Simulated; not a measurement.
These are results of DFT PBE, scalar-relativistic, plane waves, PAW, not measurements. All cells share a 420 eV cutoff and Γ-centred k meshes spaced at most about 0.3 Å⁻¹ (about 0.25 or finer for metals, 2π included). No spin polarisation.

Each guess is relaxed in cell and atoms at zero pressure, on a coarse mesh first where it starts far from rest and then on a converged one. The steps can't lower the symmetry of the start, but it can rise. Energies are static (0 K, no zero-point motion).

Two unrelaxed guesses for Pd3PtSe8:

A.

```
Pd Pt Se
1.0
     7.50591    0.00000    0.00000
    -3.75296    6.50031    0.00000
     0.00000    0.00000    5.87589
Pd Pt Se
3 1 8
Direct
  0.50000 0.00000 0.00000
  0.50000 0.50000 0.00000
  0.00000 0.50000 0.00000
  0.00000 0.00000 0.00000
  0.83333 0.16667 0.77461
  0.83333 0.66667 0.77461
  0.33333 0.16667 0.77461
  0.33333 0.66667 0.77461
  0.66667 0.33333 0.22539
  0.66667 0.83333 0.22539
  0.16667 0.33333 0.22539
  0.16667 0.83333 0.22539
```

B.

```
Pd Pt Se
1.0
     5.94032    0.00000    0.00000
     0.00000    6.06665    0.00000
     0.00000    0.00000    7.95523
Pd Pt Se
3 1 8
Cartesian
  0.0000 0.0000 0.0000
  2.9702 0.0000 3.9776
  2.9702 3.0333 0.0000
  0.0000 3.0333 3.9776
  0.6609 0.7158 3.2277
  2.3093 5.3508 7.2053
  3.6310 2.3175 4.7276
  5.2795 3.7491 0.7499
  5.2795 5.3508 4.7276
  3.6310 0.7158 0.7499
  2.3093 3.7491 3.2277
  0.6609 2.3175 7.2053
```

**Question.** Which guess leads to the lower structure, and by how much?

**Answer.** A ends lower, by 14 meV/atom. A: P-3m1 at 23.9 Å³/atom → P-3m1 at 20.9 Å³/atom; B: P-1 at 23.9 Å³/atom → P-1 at 25.5 Å³/atom. Counting Se atoms around Pd and Pt (those within 1.25 times the shortest such distance or 1.15 times the sum of covalent radii, 1.27 where that leaves under three), the end of A has Pd 6, Pt 6 and the end of B has Pd 4, Pt 4. The end of B holds Se–Se pairs (shortest 2.42 Å); in the end of A the shortest Se–Se distance is 3.24 Å. End of A. Conventional cell: a = 7.601 Å, c = 5.008 Å. Around Pd lie 6 Se at 2.53–2.56 Å; Pt has 6 Se at 2.53 Å; around Se on a site of symmetry m lie 1 Pt at 2.53 Å and 2 Pd at 2.56 Å; 1 more site not described. End of B. Conventional cell: a = 5.765 Å, b = 5.924 Å, c = 8.959 Å, α = 90.4°, β = 90.4°, γ = 90.0°. Around Pd on its first site lie 4 Se at 2.46 Å; around Pt lie 4 Se at 2.45 Å; around Se on its first site lie 1 Se at 2.43 Å, 1 Pt at 2.45 Å and 1 Pd at 2.47 Å; 5 more sites not described.

Ends held by symmetry can be saddle points. For metals, differences of a few meV/atom aren't resolved. No dispersion correction is applied, so the spacing and binding between layers, chains or molecules are poorly described (P-3m1, P-1), and this can change margins and order among such cells. Spin–orbit coupling, which can matter for Pt, is left out.
